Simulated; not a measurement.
This BeF2 structure is the end of a relaxation. The cell was found from a structure generator's guess, not taken from experiment.

Computed with an electronic-structure code, DFT PBE, scalar-relativistic, plane waves, PAW. Cutoff 420 eV, Γ-centred mesh, Gaussian smearing, no spin polarisation.

```yaml
crystal:
  lattice:
    - [-2.40018, 2.40018, 3.56572]
    - [2.40018, -2.40018, 3.56572]
    - [2.40018, 2.40018, -3.56572]
  atoms:
    - { symbol: Be, position: [0.00000, 0.00000, 0.00000] }
    - { symbol: Be, position: [0.75000, 0.25000, 0.50000] }
    - { symbol: F, position: [0.77993, 0.12500, 0.15493] }
    - { symbol: F, position: [0.37500, 0.22007, 0.34507] }
    - { symbol: F, position: [0.97007, 0.62500, 0.84507] }
    - { symbol: F, position: [0.87500, 0.02993, 0.65493] }
```

Energies over the elements count from the elements' standard structures at the same level (F₂ as a molecule), with no fitted energy shifts.

Task: Find its symmetry and describe it.

Result: I-42d (No. 122). Conventional cell: a = 4.800 Å, c = 7.131 Å. Around Be lie 4 F at 1.56 Å; around F lie 2 Be at 1.56 Å.

Task: How far does it lie from the elements in energy?

Result: −3.256 eV/atom. It lies below the elements, which doesn't yet make it stable against other compounds or structures.

Task: Is it a metal?

Result: No, the gap on the 8×8×8 mesh is 8.19 eV.

The last run used an 8×8×8 mesh for its 6-atom cell and Gaussian smearing of 0.02 eV. Kohn–Sham gaps at this level usually fall short of measured ones. A later test with randomly moved atoms came back to the same energy, though modes that don't fit the test's cell weren't probed.

Wall times with 6 atoms in the input, where recorded: PBE single point, 5.7 s; PBE cell relaxation (2 runs), 62 s to 1.7 min each. They ran on one thread of Arm Neoverse V1. Launch command: `dft run input.yaml --threads 1 --pin off --max-ram 2560MiB --backend cpu --events-out ev --progress --plain --runs-dir out`. Each time covers all that its run computed. The hosts were shared, and the program was a development build.
